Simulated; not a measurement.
Runs of the program on CrN. All rows change the cell; the cell of one of them follows. It takes space group Pm-3m (No. 221, cubic). Conventional cell: a = 2.606 Å, b = 2.606 Å, c = 2.606 Å, α = 90.00°, β = 90.00°, γ = 90.00°. Around Cr (site symmetry m-3m) lie 8 N at 2.26 Å. N (site symmetry m-3m) has 8 Cr at 2.26 Å as nearest neighbours. The cell comes from a database or a generator and needn't be the stable form of this composition.

| level | spin | U | k mesh | cutoff (eV) | gap on the mesh (eV) | pressure (GPa) | moment (μB) |
| --- | --- | --- | --- | --- | --- | --- | --- |
| r2SCAN+U | collinear, antiferromagnetic start | Cr d U = 6 eV | 5 × 5 × 7 | 500 | none | 25.3 | 0.00 |
| PBEsol+U | collinear, antiferromagnetic start | Cr d U = 2 eV | 5 × 5 × 7 | 420 | none | (b) | 0.00 |
| PBEsol+U | collinear, ferrimagnetic start | Cr d U = 2 eV | 6 × 6 × 6 | 420 | none | -22.4 | (a) |
| r2SCAN+U | collinear, antiferromagnetic start | Cr d U = 3 eV | 5 × 5 × 7 | 500 | none | 9.4 | 0.00 |
| PBEsol+U | collinear, ferrimagnetic start | Cr d U = 4 eV | 5 × 5 × 7 | 420 | none | 4.4 | 0.00 |
| PBEsol+U | collinear, antiferromagnetic start | Cr d U = 4 eV | 5 × 5 × 7 | 420 | none | 4.4 | 0.00 |

Alike in all rows: task single point; potentials or basis built-in PAW; cell another cell of the same crystal, with 4 atoms; smearing gaussian 0.05 eV.

Question: Fill in the values left out.

Answer: (a) 2.00; (b) -9.1.

Caveats: the magnetic or orbital state may not be the lowest; the PAW data sets come from PBE, with cores solved anew for the run's functional, which leaves a small shift of forces and pressure.

A gap of «none» marks a metal or a gap under the smearing width.

Wall time of the runs with 4 atoms in the input: PBEsol+U single point (4 runs), 5.9 to 12 s each; r2SCAN+U single point (2 runs), 44 to 85 s each. They ran on 2 threads of Intel Xeon at 2.7 GHz. Launch command: `dft run input.yaml --threads 2 --pin off --max-ram 5632MiB --backend cpu --events-out ev --progress --plain --runs-dir out`. This isn't a like-for-like benchmark. The hosts were shared with other jobs. The program was a development build.
